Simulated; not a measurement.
# Th2TeN2 in the La2O2Te-type structure

The computed numbers are results of PBE, scalar-relativistic (no spin polarisation) in a plane-wave PAW code at 420 eV, 8×8×8 k-mesh, Gaussian smearing of 0.05 eV; PAW files: the program's generated set soft_2.

```
Th N Te
1.0
    -2.05285    2.05285    6.58260
     2.05285   -2.05285    6.58260
     2.05285    2.05285   -6.58260
Th N Te
2 2 1
Direct
  0.33661 0.33661 0.00000
  0.66339 0.66339 0.00000
  0.75000 0.25000 0.50000
  0.25000 0.75000 0.50000
  0.00000 0.00000 0.00000
```

The start was a prototype's sites filled with these elements; the Crystallography Open Database holds the compound in this structure.

The cell is relaxed to zero pressure at this level.

Elastic constants come from the stress of slightly strained cells with relaxed atoms, in GPa, Voigt order xx, yy, zz, yz, xz, xy in the Cartesian frame of the vectors above.

(1) Give the elastic tensor.

Answer:

(1) 
```
187  52  39   0   0   0
 52 187  39   0   0   0
 39  39 107   0   0   0
  0   0   0  17   0   0
  0   0   0   0  17   0
  0   0   0   0   0  81
```

Problem. Is the crystal mechanically stable, and what are its polycrystalline moduli?

Solution. Stable against homogeneous strain: the smallest eigenvalue of the tensor is 17.2 GPa. Hill averages: K = 79 GPa, G = 38 GPa, E = 99 GPa, ν = 0.29.

The equation of state, an independent route, gives B0 = 76 GPa; its match is the Reuss value, 76 GPa, which holds for uniform pressure.

Cost: 4.2 min on 4 threads of Arm Neoverse V2 (shared host), peak memory 0.82 GiB.

No spin–orbit coupling, a notable omission for heavy elements.
